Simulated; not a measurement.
**LuP: the cell at several levels of theory**

One table from this session's results is given with a row withheld; the runs are named, their logs left out.

The runs shown are made with an electronic-structure code. PAW datasets, plane waves, zero pressure. Simulation only: spin-unpolarised, and no claim that this is the phase found in nature.

2 further runs of the same task are left out: 2 for a known fault of the program.

## The structure to begin with

This is the cell as the run starts from it, not yet at rest; its lengths are not the crystal's.

It is cubic, F-43m (No. 216); conventional cell a = 6.598 Å, 35.91 Å³ an atom. Around Lu lie 4 P at 2.86 Å; around P lie 4 Lu at 2.86 Å.

The structure in full:

```xyz
2
Lattice="0.0000 3.2992 3.2992 3.2992 0.0000 3.2992 3.2992 3.2992 0.0000" Properties=species:S:1:pos:R:3 pbc="T T T"
Lu    0.0000    0.0000    0.0000
P     1.6496    1.6496    1.6496
```

Set-up of the first run:

input.yaml

```yaml
crystal:
  lattice:
    - [0.0, 3.2992103783, 3.2992103783]
    - [3.2992103783, 0.0, 3.2992103783]
    - [3.2992103783, 3.2992103783, 0.0]
  atoms:
    - { symbol: Lu, position: [0.0, 0.0, 0.0] }
    - { symbol: P, position: [0.25, 0.25, 0.25] }
kpoints:
  mp_grid: { grid: [6, 6, 6] }
hamiltonian:
  xc: pbe
scf:
  occupations: { method: fermi_dirac, width: 0.02 }
relax:
  f_tol: 0.005
  cell: {}
output:
  write_density: true
  write_potential: true
  elf: true
  volumetric_format: npy
```

The run is started by

```sh
$ dft run input.yaml --threads 2 --pin off --max-ram 2211MiB --backend cpu --events-out ev --progress --plain --runs-dir out
```

Among the steps run: Relaxation with PBE; r2SCAN: cell and atoms; Relaxing with PBEsol; Relaxation with LDA; HSE06: cell and atoms.

One of the session's tables, all rows but one given; the rest of the session is left out.

It belongs to the step «The cells side by side». 

```
 level  a (Å)  volume (Å³/atom)
   PBE  6.161            29.237
r2SCAN  6.137            28.899
PBEsol      ?                 ?
   LDA  6.027            27.370
 HSE06  6.169            29.353
```

Q: Estimate the row for PBEsol from the others.

As computed: a (Å): 6.087; volume (Å³/atom): 28.197. In the column «a (Å)» it lies between LDA (6.027) and r2SCAN (6.137).

LDA gives the smallest cell and HSE06 the largest; they differ by 7.2 % in volume, a mean of 2.4 % in length. LDA's volume lies 6.4 % below PBE's. The meshes differ: PBE 6×6×6, r2SCAN 6×6×6, PBEsol 6×6×6, LDA 6×6×6, HSE06 4×4×4.

Wall times with 2 atoms in the input: PBEsol relaxation, 9.6 s; LDA relaxation, 11 s; r2SCAN relaxation, 16 s; PBE relaxation, 16 s; HSE06 relaxation, 77 s. They ran on 2 threads (processor not recorded). Each time covers all that its run computed. The program was a development build.
